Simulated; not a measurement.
# Sn$_{4}$SeS$_{3}$ (Pm) at 2 levels of theory

One geometry, relaxed with PBE; plane waves with PAW potentials, scalar-relativistic. No spin polarisation. Gaps are the least over mesh and band path; pressure is positive in compression.

```yaml
crystal:
  lattice:
    - [4.51428, 0.00000, 0.00386]
    - [0.00000, 4.06440, 0.00000]
    - [-0.00190, 0.00000, 11.50742]
  atoms:
    - { symbol: Sn, position: [0.64329, 0.50000, 0.38608] }
    - { symbol: Sn, position: [0.10557, 0.00000, 0.12484] }
    - { symbol: Sn, position: [0.36855, 0.00000, 0.62047] }
    - { symbol: Sn, position: [0.86535, 0.50000, 0.87473] }
    - { symbol: Se, position: [0.52721, 0.50000, 0.14695] }
    - { symbol: S, position: [0.48172, 0.00000, 0.84583] }
    - { symbol: S, position: [0.02399, 0.00000, 0.35336] }
    - { symbol: S, position: [0.98430, 0.50000, 0.64774] }
```

| level | cutoff (eV) | k mesh | gap (eV) | pressure (GPa) |
| --- | --- | --- | --- | --- |
| PBE | 420 | 6×8×4 | 0.78 | 0.0 |

Task: What comes out on the same cell with r2SCAN?

Result:
```json
{"level": "r2SCAN", "cutoff (eV)": "500", "k mesh": "6×8×4", "gap (eV)": "1.00", "pressure (GPa)": "-1.2"}
```

The cell holds layers, chains or molecules and no dispersion correction was added, so their binding is poorly described.

The structure comes from a generated guess; another structure or a mixture of phases may lie lower.

Wall-clock times with 8 atoms in the input, where recorded: PBE single point, 8.4 min; PBE cell relaxation, 9.4 min; r2SCAN single point, 14 min. They ran on one thread of Arm Neoverse V2. The times give a sense of scale, and aren't a controlled comparison. The hosts were shared with other jobs. The program was a development build.
